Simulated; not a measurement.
# Coordination and ¹⁷O quadrupole coupling in TaNO

Cell: a COD entry, its atoms then relaxed with PBE in this cell.

Space group C2/m (No. 12); a = 12.9862, b = 3.8909, c = 6.7254 Å, β = 107.41°.

| site | Wyckoff | site symmetry | x | y | z |
| --- | --- | --- | --- | --- | --- |
| Ta1 | 4i | m | 0.6028 | 0.0000 | 0.2076 |
| Ta3 | 4i | m | 0.3103 | 0.0000 | 0.1948 |
| N5 | 4i | m | 0.7595 | 0.0000 | 0.1482 |
| N7 | 4i | m | 0.4455 | 0.0000 | 0.1367 |
| O9 | 4i | m | 0.1338 | 0.0000 | 0.2110 |
| O11 | 4i | m | 0.3597 | 0.0000 | 0.4933 |

One atom of each set is listed; the run and its k-mesh use a cell of 12 atoms with edges of 6.78, 6.78, 6.73 Å.

All values are calculated (DFT, PBEsol, plane waves and PAW, scalar-relativistic, 420 eV cutoff, Γ-centred 8×8×5 k-points, Fermi–Dirac smearing 0.02 eV), not measured.

Q(¹⁷O) = -25.58 mb.

(1) Order the O environments from the weakest to the strongest quadrupole coupling.
A. O9: 3 Ta at 1.99–2.33 Å
B. O11: 2 Ta at 1.92 Å, angle 175°

Results:

(1) B (0.682 MHz, η = 0.65), A (1.64 MHz, η = 0.81).

At O11 V_zz points along the line of its two bonds (within 5°). Like point charges on the first shell alone (each adding as 1/d³) would put O11 above O9: the covalent part of each bond and the atoms beyond the first shell count as well.

Without spin–orbit coupling the gradients at and beside Ta can be off by some per cent, at some sites by more.

Run time: the run behind this (12 atoms in its input) took 13 s of wall time on 4 threads of Intel Xeon 6975P-C (Granite Rapids), with a peak memory of 1.1 GiB. The command was `dft run input.yaml --threads 4 --pin off --max-ram 8192MiB --backend cpu --events-out ev --progress --plain --runs-dir out`. The host was shared, so the time is rough. The program was a development build.
